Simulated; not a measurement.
Computed with DFT PBE, scalar-relativistic, plane waves, PAW. Settings: cutoff 420 eV, Γ-centred meshes spaced at most about 0.3 Å⁻¹, and about 0.25 Å⁻¹ or finer for metals (2π included), Gaussian smearing. Spin is collinear.

Temperature and zero-point effects are left out.

Two relaxed structures of VNiC4N4:

1. (opposed, unequal moments (V +1.3, Ni -0.9 μB) on the magnetic atoms; signs in the order of the file + − 0 0 0 0 0 0 0 0)

```xyz
10
Lattice="5.8592 0.0000 0.0000 0.0000 5.8592 0.0000 0.0000 0.0000 5.8592" Properties=species:S:1:pos:R:3 pbc="T T T"
V     0.0000    0.0000    0.0000
Ni    2.9296    2.9296    2.9296
C     1.1606    1.1606    1.1606
C     1.1606    4.6986    4.6986
C     4.6986    1.1606    4.6986
C     4.6986    4.6986    1.1606
N     1.8392    1.8392    1.8392
N     1.8392    4.0199    4.0199
N     4.0199    1.8392    4.0199
N     4.0199    4.0199    1.8392
```

2. (parallel moments up to 0.9 μB, small opposite ones on other atoms)

```xyz
10
Lattice="5.6540 0.0000 0.0000 0.0000 5.6540 0.0000 0.0000 0.0000 5.6540" Properties=species:S:1:pos:R:3 pbc="T T T"
V     2.8270    2.8270    2.8270
Ni    0.0000    0.0000    0.0000
C     1.0564    1.0564    1.0564
C     1.0564    4.5976    4.5976
C     4.5976    1.0564    4.5976
C     4.5976    4.5976    1.0564
N     1.7458    1.7458    1.7458
N     1.7458    3.9082    3.9082
N     3.9082    1.7458    3.9082
N     3.9082    3.9082    1.7458
```

Task: Which arrangement of the elements on these sites is preferred, and by what margin?

Result: Cell 2 is lower, by 196 meV/atom. The two share one framework of sites and differ in which element sits where. Cell 1 has space group P-43m (No. 215), 20.1 Å³/atom and no gap on its mesh; cell 2 has space group P-43m (No. 215), 18.1 Å³/atom and no gap. The shortest distance is 1.18 Å (C–N) in cell 1 and 1.19 Å (C–N) in cell 2. Their magnetic states differ too, which can make part of the margin. The denser one is the lower, and pressure would at first widen the difference. Even the lower one lies +0.25 eV/atom against the reference forms of the elements (uncorrected), so neither is stable at this level. In cell 1, around V lie 4 C at 2.01 Å; around Ni lie 4 N at 1.89 Å; C is surrounded by 1 N at 1.18 Å and 1 V at 2.01 Å; N has 1 C at 1.18 Å and 1 Ni at 1.89 Å. In cell 2, around V lie 4 N at 1.87 Å; around Ni lie 4 C at 1.83 Å; C is surrounded by 1 N at 1.19 Å and 1 Ni at 1.83 Å; N is surrounded by 1 C at 1.19 Å and 1 V at 1.87 Å. Both come from invented guesses.

In such compounds of Ni and V a zero gap at this level may well be an artefact, since no Hubbard U is applied. Another magnetic order may lie lower. Cells relaxed within their symmetry can be saddle points.
